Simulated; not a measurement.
The elements of this relaxed trial crystal are hidden behind letters.

```
lattice vectors (Å)
   4.0191    0.0000    0.0000
   0.0000    4.0191    0.0000
   0.0000    0.0000   11.3717
fractional positions
X 0.5000 0.0000 0.6181
X 0.0000 0.5000 0.3819
X 0.5000 0.0000 0.1274
X 0.0000 0.5000 0.8726
Z 0.0000 0.0000 0.5000
Q 0.5000 0.5000 0.2546
Q 0.0000 0.0000 0.0000
Q 0.5000 0.5000 0.7454
```

Level of theory: DFT PBE, scalar-relativistic, plane waves, PAW. The final run on the 8-atom cell used 420 eV, a Γ-centred 10×10×4 mesh, 0.02 eV smearing and no spin polarisation.

| Property | Result |
| --- | --- |
| Space group | P-4m2 (No. 115) |
| Conventional cell | a = 4.019 Å, c = 11.372 Å |
| Volume per atom | 22.96 Å³ |
| Density | 4.83 g/cm³ |
| Formation energy | −0.366 eV/atom |
| Gap on the 10×10×4 mesh of the 8-atom cell | 0.47 eV |

Energies are uncorrected and count from the elements' standard states at the same level.

Question: X is a p-block element of period 4, Z is a p-block element of period 3 and Q is a p-block element of period 4. Which elements are they?

Answer: X = Ga, Z = P, Q = As, so the formula is Ga4As3P. Density times volume gives a mean mass of 4.83 × 22.96/1.6605 = 66.8 u per atom, and this set has 66.8 u. Around Ga on its first site lie 2 P at 2.42 Å and 2 As at 2.48 Å; around P lie 4 Ga at 2.42 Å; As on a site of symmetry 2mm is surrounded by 4 Ga at 2.48 Å; 2 more sites not described. Other sets within the hints have nearly the same mass, so mass alone doesn't settle it; this one was computed.

Kohn–Sham gaps at this level usually fall short of measured ones. A later test with randomly moved atoms came back to the same energy, though modes that don't fit the test's cell weren't probed.

Of two of the runs behind this (PBE cell relaxation; inputs of 8 atoms), the shorter needed 65 s of wall time and the longer 4.4 min, on one thread of Intel Xeon Platinum 8259CL (Skylake/Cascade Lake). Launch command: `dft run input.yaml --threads 1 --pin off --max-ram 2560MiB --backend cpu --events-out ev --progress --plain --runs-dir out`. The hosts were shared, and the program was a development build.
